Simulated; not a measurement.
# Structure optimisation: beryllium, bcc

Computed with DFT, BLYP, plane waves (420 eV) with PAW, scalar-relativistic. The PAW files were generated under PBE, with cores re-solved for the functional.

k-point mesh 17×17×17, Fermi-Dirac smearing 0.1 eV, no spin polarisation. Cell and atoms relax.

Starting structure:

```xyz
1
Lattice="-1.2658 1.2658 1.2658 1.2658 -1.2658 1.2658 1.2658 1.2658 -1.2658" Properties=species:S:1:pos:R:3 pbc="T T T"
Be    0.0000    0.0000    0.0000
```

Q: What cell does the relaxation end in?

A: Im-3m with a = 2.502 Å; 7.83 Å³ per atom against 8.11 at the start (-3.4 %).

Q: How much energy does the relaxation gain?

A: 3.5 meV per atom.

Path of the relaxation (the plane waves are chosen anew near the end, which can shift the energy a little):

```csv
step,E − E(final) (meV/atom),V (Å³/atom),P (GPa),max force (eV/Å)
0,3.55,8.113,-3.97,0.000
1,0.70,7.959,-1.85,0.000
2,-0.06,7.829,0.09,0.000
3,-0.06,7.835,0.00,0.000
4,0.00,7.835,-0.02,0.000
```

Cost: the BLYP relaxation behind this took 1.8 s of wall time on 2 threads (processor not recorded). The program was a development build.
